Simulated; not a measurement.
All numbers below come from an electronic-structure code, DFT PBE, scalar-relativistic, plane waves, PAW. Settings: cutoff 420 eV, Γ-centred meshes spaced at most about 0.3 Å⁻¹ (2π included), Gaussian smearing. No spin polarisation.

Temperature and zero-point effects are left out.

Two forms of Sn4Se3S were relaxed alike.

A.

Space group P1 (No. 1). a = 4.447 Å, b = 6.308 Å, c = 8.405 Å, α = 109.51°, β = 90.01°, γ = 90.05°
| atom | site | symmetry | x | y | z |
| --- | --- | --- | --- | --- | --- |
| Sn | 1a | 1 | 0.9723 | 0.9941 | 0.0618 |
| Sn | 1a | 1 | 0.4493 | 0.4992 | 0.1794 |
| Sn | 1a | 1 | 0.9651 | 0.9963 | 0.5616 |
| Sn | 1a | 1 | 0.4477 | 0.4986 | 0.6945 |
| Se | 1a | 1 | 0.5405 | 0.9590 | 0.3014 |
| Se | 1a | 1 | 0.0353 | 0.5372 | 0.4465 |
| Se | 1a | 1 | 0.5414 | 0.9585 | 0.8032 |
| S | 1a | 1 | 0.0485 | 0.5571 | 0.9516 |

B.

Space group Amm2 (No. 38). a = 8.515 Å, b = 4.252 Å, c = 11.968 Å, α = 90.00°, β = 90.00°, γ = 90.00°
| atom | site | symmetry | x | y | z |
| --- | --- | --- | --- | --- | --- |
| Sn | 2a | mm2 | 0.0000 | 0.0000 | 0.1310 |
| Sn | 2b | mm2 | 0.5000 | 0.0000 | 0.1297 |
| Sn | 4c | .m. | 0.7408 | 0.5000 | 0.3724 |
| Se | 2a | mm2 | 0.0000 | 0.0000 | 0.3598 |
| Se | 4c | .m. | 0.7491 | 0.5000 | 0.1438 |
| S | 2b | mm2 | 0.5000 | 0.0000 | 0.3471 |

**Question.** Which arrangement of the elements on these sites is preferred, and by what margin?

**Answer.** A is lower, by 8 meV/atom. The two share one framework of sites and differ in which element sits where. A has space group P1 (No. 1), 27.8 Å³/atom and a gap of 0.72 eV on its mesh; B has space group Amm2 (No. 38), 27.1 Å³/atom and a gap of 0.44 eV. Counting S or Se atoms around Sn (for each partner element, those within 1.25 times its shortest distance or 1.15 times the sum of covalent radii, where it is the nearest in units of that sum or under 1.3; a plus sign parts groups by distance over the sum of covalent radii), A has Sn 3+2 and B has Sn 5. In A, around Sn on its first site lie 1 S at 2.62 Å, 2 Se at 2.84–2.85 Å and 2 Se at 3.28–3.29 Å; Se on its first site has 3 Sn at 2.76–2.84 Å and 2 Sn at 3.28–3.32 Å; around S lie 3 Sn at 2.62–2.73 Å; 5 more sites not described. In B, Sn on a site of symmetry mm2 has 1 Se at 2.74 Å and 4 Se at 3.02 Å; Se on a site of symmetry mm2 has 1 Sn at 2.74 Å and 4 Sn at 3.07 Å; around S lie 1 Sn at 2.60 Å and 4 Sn at 2.97 Å; 3 more sites not described. Origin: A, invented, then shaken at random and relaxed again; B, invented. Shaken at random and relaxed again, B falls into a cell with space group Cm (No. 8), 9 meV/atom lower, so it is a saddle point or a shallow minimum. The lowest form computed isn't among them: it has space group Pm (No. 6), 27.7 Å³/atom and lies 6 meV/atom below the best shown. Checks on A: phonons real on a 2×1×1 q mesh, imaginary between its points (to 27i cm⁻¹, which can come from the interpolation).

Weakly bound directions are ill-defined at this level, which has no dispersion term (P1, Amm2), and this can change margins and order among such cells. Kohn–Sham gaps at this level usually fall short of measured ones. Cells without such a test can be saddle points.
